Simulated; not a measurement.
An ordered 4-atom cell of BaCaS2 on the rocksalt lattice (P4/mmm), relaxed with r2SCAN: 3 runs in a plane-wave code, each a construction of maximally localised Wannier functions. It is tetragonal, P4/mmm (No. 123); conventional cell a = 4.334 Å, c = 6.119 Å, 28.73 Å³ an atom. Ca is surrounded by 6 S at 3.06 Å; S is surrounded by 2 Ca at 3.06 Å and 4 Ba at 3.06 Å; Ba is surrounded by 6 S at 3.06 Å; S is surrounded by 2 Ba at 3.06 Å and 4 Ca at 3.06 Å. (Calculated; spin-unpolarised; the phase may be known or hypothetical.)

```xyz
4
Lattice="4.3338 0.0000 0.0000 0.0000 4.3338 0.0000 0.0000 0.0000 6.1186" Properties=species:S:1:pos:R:3 pbc="T T T"
Ca    0.0000    0.0000    0.0000
S     0.0000    0.0000    3.0593
Ba    2.1669    2.1669    3.0593
S     2.1669    2.1669    0.0000
```

Windows count from the top of the filled bands; a dash means that no such window was set (without an outer window there is no disentanglement).

| functional | SCF mesh | trial orbitals | functions | mesh | window (eV) | frozen (eV) | Ω total (Å²) | Ω invariant (Å²) | largest spread (Å²) | least projectability | interpolation miss of the model's filled bands (eV, to the nearest computed level) |
| --- | --- | --- | --- | --- | --- | --- | --- | --- | --- | --- | --- |
| PBE | 4×4×4 | S p | 6 | 4×4×4 | – | – | 14.10 | 14.05 | 2.47 | 0.92 | 0.052 |
| r2SCAN | 4×4×4 | S p | 6 | 4×4×4 | – | – | 13.68 | 13.64 | 2.40 | 0.93 | 0.046 |
| HSE06 | 4×4×4 | S p | 6 | 4×4×4 | – | – | 13.61 | 13.57 | 2.39 | 0.93 | – |

A dash in the last column means that the miss wasn't evaluated.

The runs are scalar-relativistic, without spin-orbit coupling.

Run times: 3 timed runs behind this (inputs of 4 atoms) took 3.1 s to 2.1 min of wall time each, on 4 threads of Arm Neoverse V1. Launch command: `dft run input.yaml --threads 4 --pin off --max-ram 3686MiB --backend cpu --events-out ev --progress --plain --runs-dir out`. The hosts were shared with other jobs. The program was a development build.
